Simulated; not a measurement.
## 5 guesses for GaS₅ and where they end

Computed with an electronic-structure code, DFT PBE, scalar-relativistic, plane waves, PAW. Settings: cutoff 420 eV, Γ-centred meshes spaced at most about 0.3 Å⁻¹, and about 0.25 Å⁻¹ or finer for metals (2π included), Gaussian smearing. No spin polarisation in the final relaxations.

Each guess was relaxed in cell and atoms at zero pressure, within the symmetry of its start. Temperature and zero-point effects are left out. Coordination counts S atoms around Ga (those within 1.25 times the shortest such distance or 1.15 times the sum of covalent radii, 1.27 where that leaves under three; a plus sign parts nearer from farther groups; the shortest distance is added where it exceeds 1.18 times the sum of covalent radii).

```csv
guess,made from,start group,V start (Å³/atom),end group,V end (Å³/atom),coordination at the end,gap on mesh (eV),E over the lowest end (meV/atom)
1,Mg5Sn type,P-62m,27.4,P-62m,17.7,Ga 6,0,169
2,DyCu5 type,F-43m,21.3,F-43m,18.6,Ga 16 from 3.2 Å,0,557
3,CaCu5 type,P6/mmm,22.9,P6/mmm,20.4,Ga 18 from 3.7 Å,0,236
4,MgIn5 type,P-6m2,24.0,?,?,?,?,?
5,random cell,P4mm,23.1,P4mm,39.5,Ga 1+4,0,0
```

Guess 4 as it starts:

```
Ga S
1.0
     3.23732    0.00000    0.00000
    -1.61866    2.80360    0.00000
     0.00000    0.00000   15.87253
Ga S
1 5
Direct
  0.66667 0.33333 0.50000
  0.00000 0.00000 0.65538
  0.66667 0.33333 0.82282
  0.00000 0.00000 0.00000
  0.66667 0.33333 0.17718
  0.00000 0.00000 0.34462
```

Question: Fill in the missing row: what does this guess relax into, and where does it rank?

Answer: It ends in space group P-6m2 (No. 187), with a = 3.332 Å, c = 13.422 Å, 21.5 Å³/atom and no gap. It lies 78 meV/atom over the lowest end, above guess 5 and below guess 1. Counting S atoms around Ga, this end has Ga 6 and the lowest (guess 5) has Ga 1+4. The lowest (guess 5) holds S–S pairs (shortest 1.98 Å); in this end the shortest S–S distance is 2.49 Å, near bonding range too.

```
CELL_PARAMETERS angstrom
3.33244 0.00000 0.00000
-1.66622 2.88598 0.00000
0.00000 0.00000 13.42192
ATOMIC_POSITIONS crystal
Ga 0.66667 0.33333 0.50000
S 0.00000 0.00000 0.61392
S 0.66667 0.33333 0.88181
S 0.00000 0.00000 0.00000
S 0.66667 0.33333 0.11819
S 0.00000 0.00000 0.38608
```

Energies over the elements count from the elements' standard structures at the same level, with no fitted energy shifts.

Question: Is the lowest end bound against the elements?

Answer: No: its formation energy is +0.34 eV/atom. A positive value: parting into the elements would lower its energy.

Weakly bound directions are ill-defined at this level, which has no dispersion term (P4mm, P-6m2), and this can change margins and order among such cells. In P4mm, P-6m2, P-62m, P6/mmm, F-43m an odd number of electrons in the primitive cell allows no gap without spin; a larger cell or a magnetic state could open one. A magnetic state wasn't ruled out in cells without spin, among them P4mm, P-6m2, P-62m, F-43m. The reference form of S is held partly by dispersion forces, which this level lacks. Cells relaxed within their symmetry can be saddle points. A lower structure may well exist outside this small set. Some types were kept out of the candidates beforehand, so the set may lack a known form.

Run times: 5 of the runs behind this (PBE cell relaxation; inputs of 6 atoms) took 67 s to 6.5 min of wall time each (median 2.8 min), on one thread of Intel Xeon at 2.5 GHz (Skylake/Cascade Lake). Launch command: `dft run input.yaml --threads 1 --pin off --max-ram 2560MiB --backend cpu --events-out ev --progress --plain --runs-dir out`. The hosts were shared, so the times are rough. The program was a development build.
